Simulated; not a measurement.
## Structure relaxation of NaBe2

Theory: DFT PBE, scalar-relativistic, plane waves, PAW. Cutoff 420 eV, Γ-centred k mesh, Gaussian smearing, no spin polarisation in the final step.

The start puts NaBe2 on the rutile structure type (P4_2/mnm, No. 136), with Na in place of Ti, Be in place of O, at a guessed volume.

```
CELL_PARAMETERS angstrom
4.91084 0.00000 0.00000
0.00000 4.91084 0.00000
0.00000 0.00000 3.16308
ATOMIC_POSITIONS crystal
Na 0.00000 0.00000 0.00000
Na 0.50000 0.50000 0.50000
Be 0.30600 0.30600 0.00000
Be 0.19400 0.80600 0.50000
Be 0.69400 0.69400 0.00000
Be 0.80600 0.19400 0.50000
```

Cell and atoms relax at zero pressure; the relaxation can't lower the symmetry of the start. After a coarse first stage the cell is made exact in the group found at 0.06 Å.

Formation energies are uncorrected and refer to the elements' standard structures at the same level.

(1) Describe the relaxed structure.

(2) What are its volume, energy, density and gap?

Answers

(1) It keeps P4_2/mnm (No. 136), but not the shape of the type it started on. Conventional cell: a = 5.043 Å, c = 5.176 Å. Na has 2 Be at 2.55 Å and 4 Be at 2.78 Å; around Be lie 1 Be at 2.03 Å.

Space group P4_2/mnm (No. 136). a = 5.043 Å, b = 5.043 Å, c = 5.176 Å, α = 90.00°, β = 90.00°, γ = 90.00°
```json
{"atom": "Na", "site": "2a", "symmetry": "m.mm", "x": "0.0000", "y": "0.0000", "z": "0.0000"}
{"atom": "Be", "site": "4f", "symmetry": "m.2m", "x": "0.3580", "y": "0.3580", "z": "0.0000"}
```

(2) The volume per atom is 21.94 Å³ and the density is 1.03 g/cm³. The energy over the elements is 1.56 eV/atom and the gap on the 8×8×8 mesh is 0 eV (a metal).

The final run used a 8×8×8 mesh on its 6-atom cell and 0.10 eV smearing. The k mesh leaves about 4 meV/atom of noise in metals. A later test with randomly moved atoms lowered the energy by 1277 meV/atom on a coarse mesh, so it isn't stable against such moves and is likely a saddle point held by symmetry.

Cost: 6 runs of about 14 core-minutes in all, on Arm Neoverse V2 (shared hosts).